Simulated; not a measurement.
Quadrupolar parameters in LiNbO₃ under strain

The cell is a structure deposited in the COD, relaxed with PBE at fixed cell and then changed (z stretched by 2 %, ions relaxed).

```xyz
10
Lattice="2.6060 1.5046 4.8810 -2.6060 1.5046 4.8810 0.0000 -3.0091 4.8810" Properties=species:S:1:pos:R:3 pbc="T T T"
Li    0.0000    0.0000    5.2186
Li    0.0000    0.0000    9.4245
Nb    0.0000    0.0000    2.1120
Nb    0.0000    0.0000   12.5311
O    -1.0232    1.6343    8.4452
O    -0.9038   -1.7032    8.4452
O     1.9269    0.0689    8.4452
O     1.0232   -1.6343    6.1979
O     0.9038    1.7032    6.1979
O    -1.9269   -0.0689    6.1979
```

Sites (sets of like atoms) are named by element and the number of their first atom in this list.

Level of theory: DFT, PBE, plane waves and PAW, scalar-relativistic, 420 eV cutoff, Γ-centred 7×7×7 k-points, Fermi–Dirac smearing 0.02 eV.

Conventions: |V_zz| ≥ |V_yy| ≥ |V_xx|, η = (V_xx − V_yy)/V_zz, C_Q = eQV_zz/h.

⁶Li: I = 1, Q = -0.8080 mb; ⁹³Nb: I = 9/2, Q = -320.0 mb; O-17: I = 5/2, Q = -25.58 mb. Quadrupole moments are those of Pyykkö's year-2017 table.

| site | atoms (order as listed) | first shell | V_zz (10²¹ V/m²) | η | C_Q (MHz) |
| --- | --- | --- | --- | --- | --- |
| Li | 1, 2 | 6 O at 2.16–2.29 Å | 0.025 | 0.00 | 0.000 |
| Nb | 3, 4 | 6 O at 1.89–2.15 Å | 7.22 | 0.00 | -55.8 |
| O | 5, 6, 7, 8, 9, 10 | 2 Nb at 1.89–2.15 Å, 2 Li at 2.16–2.29 Å | 1.96 | 0.69 | -1.21 |

An axis of threefold or higher order runs through Li and Nb, so V_zz lies along it and η is zero.

Without spin–orbit coupling (the program notes it for Nb) the gradients can shift by some per cent, and by up to a factor of two, as the program warns.

The relaxation (3 steps) took 9.2 s of wall time (32 s of CPU time) and 0.66 GiB at its peak, on 4 threads of Intel Xeon Platinum 8488C (Sapphire Rapids) (x86_64; 16 cores open to the job, memory cap 8.0 GiB, no GPU), a shared host with a load of 0.4 a core.
